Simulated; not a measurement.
# Converging the field response of a SrTe (001) film, part 2 of 3

Aim: a convergence study of the equivalent conductor thickness of a SrTe (001) film, with the cost of each setting.

Plane-wave DFT, PBE, built-in PAW (the session's first sound run).

So far, equivalent conductor thickness p/(ε₀AE) (Å): step 2 (single point, setting first choice) 14.5; step 6 (single point, box 31.3 Å (run 2)) 16.2; step 7 (run, box 31.3 Å (run 3)) 14.8; step 8 (single point, box 31.3 Å (run 3)) 14.6; step 9 (run, box 31.3 Å (run 4)) 14.5.

## 10. Run, box 23.3 Å

The cell differs from the one that the last finished run ended in (c 31.320 → 23.320 Å).

File input.yaml:

```yaml
crystal:
  lattice:
    - [4.70933116, 0.0, 0.0]
    - [0.0, 4.70933116, 0.0]
    - [0.0, 0.0, 23.32]
  atoms:
    - { symbol: Sr, position: [0.5, 0.5, 0.2144082333] }
    - { symbol: Te, position: [0.0, 0.0, 0.2144082333] }
    - { symbol: Sr, position: [0.0, 0.0, 0.3572041166] }
    - { symbol: Te, position: [0.5, 0.5, 0.3572041166] }
    - { symbol: Sr, position: [0.5, 0.5, 0.5] }
    - { symbol: Te, position: [0.0, 0.0, 0.5] }
    - { symbol: Sr, position: [0.0, 0.0, 0.6427958834] }
    - { symbol: Te, position: [0.5, 0.5, 0.6427958834] }
    - { symbol: Sr, position: [0.5, 0.5, 0.7855917667] }
    - { symbol: Te, position: [0.0, 0.0, 0.7855917667] }
kpoints:
  mp_grid: { grid: [6, 6, 1] }
hamiltonian:
  xc: pbe
scf:
  occupations: { method: fixed }
  convergence: { dr2_threshold: 1.0e-10 }
efield:
  axis: 3
  dipole_correction: true
  ramp_position: 0.97
  ramp_width: 0.06
  amplitude: 0.1
output:
  write_potential: true
  write_density: true
  volumetric_format: npy
```

Started as:

```
dft run input.yaml --threads 4 --pin off --max-ram 6144MiB --backend cpu --events-out ev --progress --plain --runs-dir out
```

Numbers of over 12 decimals in the logs are rounded to 6 here.

The program printed:

```text
[...]
Crystal: 10 atoms, lattice volume = 517.186 Å³
Basis set: ecut = 420 eV, 10109 PW (Γ)
Bands: 78, of which v1, the nominal top of the filled ones, is band 65 counted from 1 (64 counted from 0)
Symmetry: 8 space group operations
k-points: 10 of 36
[...]
k-point 0: bands = [... 61 lower, 3.4604, 3.4604, 3.6483, 3.6483, 5.4321, 5.6455, 5.9516, 6.0162, ... 9 higher]
  k-point 1: bands = [... 61 lower, 3.0874, 3.2245, 3.3288, 3.3842, 5.9851, 6.1667, 6.2681, 6.4692, ... 9 higher]
  k-point 2: bands = [... 61 lower, 2.8306, 2.8587, 2.9641, 3.0193, 6.5602, 6.8456, 7.1283, 7.1837, ... 9 higher]
  k-point 9: bands = [... 61 lower, 2.8238, 2.8238, 2.9364, 3.1922, 5.6272, 5.6272, 6.2953, 6.2953, ... 9 higher]
[key lines of the parts left out:]
SCF converged after 13 iterations
Free energy (F): -52637.587806 eV
Fermi energy:    3.648252 eV
Dipole field:    D = 0.062098 V/Å  (p = 0.177485 e·Å, saw-weighted, corrected)
```

Wall time 18 s (4 threads of Arm Neoverse V1, shared host); peak memory 1.2 GiB; 70 s of CPU time.

The dipole corresponds to a conductor 14.481 Å thick, -0.39 % from the first choice, at 0.74 times its CPU time.

## 11. Single point, box 27.3 Å

The cell differs from the one that the last finished run ended in (c 23.320 → 27.320 Å).

input.yaml, the sections that differ from step 10:

```yaml
crystal:
  lattice:
    - [4.70933116, 0.0, 0.0]
    - [0.0, 4.70933116, 0.0]
    - [0.0, 0.0, 27.32]
  atoms:
    - { symbol: Sr, position: [0.5, 0.5, 0.2562225476] }
    - { symbol: Te, position: [0.0, 0.0, 0.2562225476] }
    - { symbol: Sr, position: [0.0, 0.0, 0.3781112738] }
    - { symbol: Te, position: [0.5, 0.5, 0.3781112738] }
    - { symbol: Sr, position: [0.5, 0.5, 0.5] }
    - { symbol: Te, position: [0.0, 0.0, 0.5] }
    - { symbol: Sr, position: [0.0, 0.0, 0.6218887262] }
    - { symbol: Te, position: [0.5, 0.5, 0.6218887262] }
    - { symbol: Sr, position: [0.5, 0.5, 0.7437774524] }
    - { symbol: Te, position: [0.0, 0.0, 0.7437774524] }
# kpoints, hamiltonian, scf, efield, output: as in step 10
```

The program printed:

```text
[...]
Crystal: 10 atoms, lattice volume = 605.897 Å³
Basis set: ecut = 420 eV, 11811 PW (Γ)
Bands: 78, of which v1, the nominal top of the filled ones, is band 65 counted from 1 (64 counted from 0)
Symmetry: 8 space group operations
k-points: 10 of 36
[...]
k-point 0: bands = [... 61 lower, 2.3242, 2.3242, 2.5118, 2.5118, 4.2959, 4.5092, 4.8154, 4.9215, ... 9 higher]
  k-point 1: bands = [... 61 lower, 1.9517, 2.0882, 2.1918, 2.2477, 4.8496, 5.0278, 5.1602, 5.3201, ... 9 higher]
  k-point 2: bands = [... 61 lower, 1.6942, 1.7228, 1.8276, 1.8826, 5.4217, 5.7229, 5.9959, 6.0512, ... 9 higher]
  k-point 9: bands = [... 61 lower, 1.6874, 1.6874, 1.8005, 2.0556, 4.4906, 4.4906, 5.1605, 5.1605, ... 9 higher]
[key lines of the parts left out:]
SCF converged after 13 iterations
Free energy (F): -52637.588056 eV
Fermi energy:    2.511787 eV
Dipole field:    D = 0.053206 V/Å  (p = 0.178155 e·Å, saw-weighted, corrected)
```

Elapsed: 20 s, on 4 threads; peak memory 1.4 GiB.

The dipole corresponds to a conductor 14.536 Å thick, -0.02 % from the first choice, at 0.84 times its CPU time.

## 12. Run, box 39.3 Å

The cell differs from the one that the last finished run ended in (c 27.320 → 39.320 Å).

input.yaml, the sections that differ from step 11:

```yaml
crystal:
  lattice:
    - [4.70933116, 0.0, 0.0]
    - [0.0, 4.70933116, 0.0]
    - [0.0, 0.0, 39.32]
  atoms:
    - { symbol: Sr, position: [0.5, 0.5, 0.3306205493] }
    - { symbol: Te, position: [0.0, 0.0, 0.3306205493] }
    - { symbol: Sr, position: [0.0, 0.0, 0.4153102747] }
    - { symbol: Te, position: [0.5, 0.5, 0.4153102747] }
    - { symbol: Sr, position: [0.5, 0.5, 0.5] }
    - { symbol: Te, position: [0.0, 0.0, 0.5] }
    - { symbol: Sr, position: [0.0, 0.0, 0.5846897253] }
    - { symbol: Te, position: [0.5, 0.5, 0.5846897253] }
    - { symbol: Sr, position: [0.5, 0.5, 0.6693794507] }
    - { symbol: Te, position: [0.0, 0.0, 0.6693794507] }
# kpoints, hamiltonian, scf, efield, output: as in step 11
```

The program printed:

```text
[...]
Crystal: 10 atoms, lattice volume = 872.031 Å³
Basis set: ecut = 420 eV, 17019 PW (Γ)
Bands: 78, of which v1, the nominal top of the filled ones, is band 65 counted from 1 (64 counted from 0)
Symmetry: 8 space group operations
k-points: 10 of 36
[...]
k-point 0: bands = [... 61 lower, 0.3028, 0.3028, 0.4904, 0.4904, 2.2745, 2.4878, 2.7940, 2.9013, ... 9 higher]
  k-point 1: bands = [... 61 lower, -0.0697, 0.0668, 0.1704, 0.2263, 2.8282, 3.0058, 3.1384, 3.2953, ... 9 higher]
  k-point 2: bands = [... 61 lower, -0.3271, -0.2986, -0.1938, -0.1388, 3.3982, 3.7040, 3.9749, 4.0301, ... 9 higher]
  k-point 9: bands = [... 61 lower, -0.3340, -0.3340, -0.2209, 0.0342, 2.4692, 2.4692, 3.1391, 3.1391, ... 9 higher]
[key lines of the parts left out:]
SCF converged after 13 iterations
Free energy (F): -52637.588041 eV
Fermi energy:    0.490382 eV
Dipole field:    D = 0.036973 V/Å  (p = 0.178180 e·Å, saw-weighted, corrected)
```

It took 31 s on 4 threads; peak memory 1.8 GiB; 2 min of CPU time.

The dipole corresponds to a conductor 14.538 Å thick, -0.00 % from the first choice, at 1.3 times its CPU time.

## 13. Single point, box 31.3 Å (run 4)

input.yaml, the sections that differ from step 12:

```yaml
crystal:
  lattice:
    - [4.70933116, 0.0, 0.0]
    - [0.0, 4.70933116, 0.0]
    - [0.0, 0.0, 31.32]
  atoms:
    - { symbol: Sr, position: [0.5, 0.5, 0.2873563218] }
    - { symbol: Te, position: [0.0, 0.0, 0.2873563218] }
    - { symbol: Sr, position: [0.0, 0.0, 0.3936781609] }
    - { symbol: Te, position: [0.5, 0.5, 0.3936781609] }
    - { symbol: Sr, position: [0.5, 0.5, 0.5] }
    - { symbol: Te, position: [0.0, 0.0, 0.5] }
    - { symbol: Sr, position: [0.0, 0.0, 0.6063218391] }
    - { symbol: Te, position: [0.5, 0.5, 0.6063218391] }
    - { symbol: Sr, position: [0.5, 0.5, 0.7126436782] }
    - { symbol: Te, position: [0.0, 0.0, 0.7126436782] }
efield:
  axis: 3
  dipole_correction: true
  ramp_position: 0.97
  ramp_width: 0.06
  amplitude: 0.005
# kpoints, hamiltonian, scf, output: as in step 12
```

The program printed:

```text
[...]
Crystal: 10 atoms, lattice volume = 694.609 Å³
Basis set: ecut = 420 eV, 13553 PW (Γ)
Bands: 78, of which v1, the nominal top of the filled ones, is band 65 counted from 1 (64 counted from 0)
Symmetry: 8 space group operations
k-points: 10 of 36
[...]
k-point 0: bands = [... 61 lower, 1.4897, 1.4897, 1.6369, 1.6369, 3.4696, 3.6580, 3.9652, 4.1560, ... 9 higher]
  k-point 1: bands = [... 61 lower, 1.0983, 1.2574, 1.3325, 1.3636, 4.0303, 4.1821, 4.3742, 4.5085, ... 9 higher]
  k-point 2: bands = [... 61 lower, 0.8704, 0.9002, 0.9153, 0.9955, 4.7041, 4.7650, 5.1754, 5.2154, ... 9 higher]
  k-point 9: bands = [... 61 lower, 0.8285, 0.8285, 0.9991, 1.1628, 3.6522, 3.6522, 4.3137, 4.3137, ... 9 higher]
[key lines of the parts left out:]
SCF converged after 13 iterations
Free energy (F): -52637.579145 eV
Fermi energy:    1.636877 eV
Dipole field:    D = 0.002321 V/Å  (p = 0.008908 e·Å, saw-weighted, corrected)
```

Wall time 23 s (4 threads); peak memory 1.5 GiB.

The dipole corresponds to a conductor 14.536 Å thick, -0.02 % from the first choice, at 0.96 times its CPU time.

## 14. Single point, box 31.3 Å (run 5)

Edit input.yaml of step 13 so:

```diff
@@ -28,3 +28,3 @@
   ramp_width: 0.06
-  amplitude: 0.005
+  amplitude: 0.03
 output:
```

The program printed:

```text
[...]
Crystal: 10 atoms, lattice volume = 694.609 Å³
Basis set: ecut = 420 eV, 13553 PW (Γ)
Bands: 78, of which v1, the nominal top of the filled ones, is band 65 counted from 1 (64 counted from 0)
Symmetry: 8 space group operations
k-points: 10 of 36
[...]
k-point 0: bands = [... 61 lower, 1.4884, 1.4884, 1.6397, 1.6397, 3.4678, 3.6585, 3.9656, 4.1477, ... 9 higher]
  k-point 1: bands = [... 61 lower, 1.0989, 1.2553, 1.3337, 1.3677, 4.0278, 4.1824, 4.3687, 4.4978, ... 9 higher]
  k-point 2: bands = [... 61 lower, 0.8635, 0.8971, 0.9256, 1.0001, 4.6800, 4.7877, 5.1730, 5.2149, ... 9 higher]
  k-point 9: bands = [... 61 lower, 0.8296, 0.8296, 0.9942, 1.1679, 3.6515, 3.6515, 4.3138, 4.3138, ... 9 higher]
[key lines of the parts left out:]
SCF converged after 13 iterations
Free energy (F): -52637.579924 eV
Fermi energy:    1.639719 eV
Dipole field:    D = 0.013924 V/Å  (p = 0.053450 e·Å, saw-weighted, corrected)
```

It took 23 s on 4 threads; peak memory 1.5 GiB.

The dipole corresponds to a conductor 14.537 Å thick, -0.01 % from the first choice, at 0.96 times its CPU time.

## 15. Run, box 31.3 Å (run 5)

Edit input.yaml of step 14 so:

```diff
@@ -28,3 +28,3 @@
   ramp_width: 0.06
-  amplitude: 0.03
+  amplitude: 0.3
 output:
```

The program printed:

```text
[...]
Crystal: 10 atoms, lattice volume = 694.609 Å³
Basis set: ecut = 420 eV, 13553 PW (Γ)
Bands: 78, of which v1, the nominal top of the filled ones, is band 65 counted from 1 (64 counted from 0)
Symmetry: 8 space group operations
k-points: 10 of 36
[...]
k-point 0: bands = [... 61 lower, 1.4757, 1.4757, 1.8070, 1.8070, 3.3320, 3.6701, 3.6965, 3.9979, ... 9 higher]
  k-point 1: bands = [... 61 lower, 1.1803, 1.2592, 1.4342, 1.5608, 3.8180, 3.9414, 4.2088, 4.4853, ... 9 higher]
  k-point 2: bands = [... 61 lower, 0.8638, 0.9193, 1.1717, 1.1954, 4.2014, 4.9622, 5.0692, 5.1497, ... 9 higher]
  k-point 9: bands = [... 61 lower, 0.7951, 0.9282, 0.9282, 1.3907, 3.5866, 3.5866, 4.3189, 4.3189, ... 9 higher]
[key lines of the parts left out:]
SCF converged after 13 iterations
Free energy (F): -52637.659344 eV
Fermi energy:    1.807003 eV
Dipole field:    D = 0.139408 V/Å  (p = 0.535138 e·Å, saw-weighted, corrected)
```

Wall time 24 s (4 threads); peak memory 1.5 GiB; 95 s of CPU time.

The dipole corresponds to a conductor 14.554 Å thick, +0.11 % from the first choice, at 1.0 times its CPU time.

## 16. Run, box 31.3 Å (run 6)

Edit input.yaml of step 15 so:

```diff
@@ -22,3 +22,3 @@
   occupations: { method: fixed }
-  convergence: { dr2_threshold: 1.0e-10 }
+  convergence: { dr2_threshold: 0.0001 }
 efield:
@@ -28,3 +28,3 @@
   ramp_width: 0.06
-  amplitude: 0.3
+  amplitude: 0.1
 output:
```

The program printed:

```text
[...]
Crystal: 10 atoms, lattice volume = 694.609 Å³
Basis set: ecut = 420 eV, 13553 PW (Γ)
Bands: 78, of which v1, the nominal top of the filled ones, is band 65 counted from 1 (64 counted from 0)
Symmetry: 8 space group operations
k-points: 10 of 36
[...]
k-point 0: bands = [... 61 lower, 1.4768, 1.4768, 1.6643, 1.6643, 3.4487, 3.6621, 3.9684, 4.0755, ... 9 higher]
  k-point 1: bands = [... 61 lower, 1.1044, 1.2408, 1.3444, 1.4003, 4.0024, 4.1802, 4.3128, 4.4701, ... 9 higher]
  k-point 2: bands = [... 61 lower, 0.8468, 0.8756, 0.9802, 1.0353, 4.5725, 4.8780, 5.1490, 5.2042, ... 9 higher]
  k-point 9: bands = [... 61 lower, 0.8401, 0.8401, 0.9533, 1.2083, 3.6433, 3.6433, 4.3134, 4.3134, ... 9 higher]
[key lines of the parts left out:]
SCF converged after 8 iterations
Free energy (F): -52637.588030 eV
Fermi energy:    1.664344 eV
Dipole field:    D = 0.046380 V/Å  (p = 0.178037 e·Å, saw-weighted, corrected)
```

The job ended after 22 s (4 threads; peak memory 1.5 GiB).

The dipole corresponds to a conductor 14.526 Å thick, -0.08 % from the first choice, at 0.91 times its CPU time.

## 17. Single point, box 31.3 Å (run 6)

Edit input.yaml of step 16 so:

```diff
@@ -22,3 +22,3 @@
   occupations: { method: fixed }
-  convergence: { dr2_threshold: 0.0001 }
+  convergence: { dr2_threshold: 1.0e-06 }
 efield:
```

The program printed:

```text
[...]
Crystal: 10 atoms, lattice volume = 694.609 Å³
Basis set: ecut = 420 eV, 13553 PW (Γ)
Bands: 78, of which v1, the nominal top of the filled ones, is band 65 counted from 1 (64 counted from 0)
Symmetry: 8 space group operations
k-points: 10 of 36
[...]
k-point 0: bands = [... 61 lower, 1.4783, 1.4783, 1.6660, 1.6660, 3.4501, 3.6633, 3.9694, 4.0761, ... 9 higher]
  k-point 1: bands = [... 61 lower, 1.1060, 1.2423, 1.3460, 1.4019, 4.0037, 4.1813, 4.3134, 4.4710, ... 9 higher]
  k-point 2: bands = [... 61 lower, 0.8485, 0.8770, 0.9817, 1.0368, 4.5730, 4.8790, 5.1504, 5.2056, ... 9 higher]
  k-point 9: bands = [... 61 lower, 0.8417, 0.8417, 0.9546, 1.2098, 3.6447, 3.6447, 4.3146, 4.3146, ... 9 higher]
[key lines of the parts left out:]
SCF converged after 9 iterations
Free energy (F): -52637.588031 eV
Fermi energy:    1.666017 eV
Dipole field:    D = 0.046471 V/Å  (p = 0.178386 e·Å, saw-weighted, corrected)
```

The job ended after 22 s (4 threads; peak memory 1.5 GiB; 87 s of CPU time).

The dipole corresponds to a conductor 14.555 Å thick, +0.11 % from the first choice, at 0.92 times its CPU time.

## 18. Single point, box 31.3 Å (run 7)

Edit input.yaml of step 17 so:

```diff
@@ -22,3 +22,3 @@
   occupations: { method: fixed }
-  convergence: { dr2_threshold: 1.0e-06 }
+  convergence: { dr2_threshold: 1.0e-08 }
 efield:
```

The program printed:

```text
[...]
Crystal: 10 atoms, lattice volume = 694.609 Å³
Basis set: ecut = 420 eV, 13553 PW (Γ)
Bands: 78, of which v1, the nominal top of the filled ones, is band 65 counted from 1 (64 counted from 0)
Symmetry: 8 space group operations
k-points: 10 of 36
[...]
k-point 0: bands = [... 61 lower, 1.4782, 1.4782, 1.6658, 1.6658, 3.4499, 3.6632, 3.9694, 4.0763, ... 9 higher]
  k-point 1: bands = [... 61 lower, 1.1058, 1.2422, 1.3458, 1.4017, 4.0036, 4.1813, 4.3136, 4.4710, ... 9 higher]
  k-point 2: bands = [... 61 lower, 0.8483, 0.8769, 0.9816, 1.0366, 4.5733, 4.8789, 5.1503, 5.2055, ... 9 higher]
  k-point 9: bands = [... 61 lower, 0.8415, 0.8415, 0.9545, 1.2096, 3.6446, 3.6446, 4.3146, 4.3146, ... 9 higher]
[key lines of the parts left out:]
SCF converged after 11 iterations
Free energy (F): -52637.588031 eV
Fermi energy:    1.665806 eV
Dipole field:    D = 0.046417 V/Å  (p = 0.178178 e·Å, saw-weighted, corrected)
```

Wall time 23 s (4 threads); peak memory 1.5 GiB.

The dipole corresponds to a conductor 14.538 Å thick, -0.00 % from the first choice, at 0.94 times its CPU time.

## 19. Single point, box 31.3 Å (run 8)

This step: plane-wave DFT, LDA, built-in PAW.

Edit input.yaml of step 18 so:

```diff
@@ -19,6 +19,6 @@
 hamiltonian:
-  xc: pbe
+  xc: lda
 scf:
   occupations: { method: fixed }
-  convergence: { dr2_threshold: 1.0e-08 }
+  convergence: { dr2_threshold: 1.0e-10 }
 efield:
```

The program printed:

```text
[...]
Crystal: 10 atoms, lattice volume = 694.609 Å³
Basis set: ecut = 420 eV, 13553 PW (Γ)
Bands: 78, of which v1, the nominal top of the filled ones, is band 65 counted from 1 (64 counted from 0)
Symmetry: 8 space group operations
k-points: 10 of 36
[...]
k-point 0: bands = [... 61 lower, 1.2295, 1.2295, 1.4184, 1.4184, 3.0942, 3.3059, 3.6115, 3.7053, ... 9 higher]
  k-point 1: bands = [... 61 lower, 0.8485, 0.9890, 1.0928, 1.1477, 3.6486, 3.8261, 3.9837, 4.1300, ... 9 higher]
  k-point 2: bands = [... 61 lower, 0.5894, 0.6197, 0.7195, 0.7777, 4.2552, 4.5407, 4.7943, 4.8474, ... 9 higher]
  k-point 9: bands = [... 61 lower, 0.5900, 0.5900, 0.7027, 0.9605, 3.2920, 3.2920, 3.9650, 3.9650, ... 9 higher]
[key lines of the parts left out:]
SCF converged after 13 iterations
Free energy (F): -51374.137915 eV
Fermi energy:    1.418353 eV
Dipole field:    D = 0.046547 V/Å  (p = 0.178679 e·Å, saw-weighted, corrected)
```

The job ended after 24 s (4 threads; peak memory 1.5 GiB; 93 s of CPU time).

The dipole corresponds to a conductor 14.579 Å thick, +0.28 % from the first choice, at 0.97 times its CPU time.

[end of part 2 of 3]

[Logs are printed without paths, hosts, clocks, repeated set-up lines and the standing remarks that a program may print on its own settings, such as how far it seeks lower states.]

[Hosts, paths, dates, database ids (printed as entryN), source tags and the programs' standing remarks are cut or masked in the printed files.]

[Maps of the electrostatic potential energy from the program leave out the sawtooth potential of an applied field or a dipole correction, so their vacuum need not be flat; planar profiles and work functions include it.]
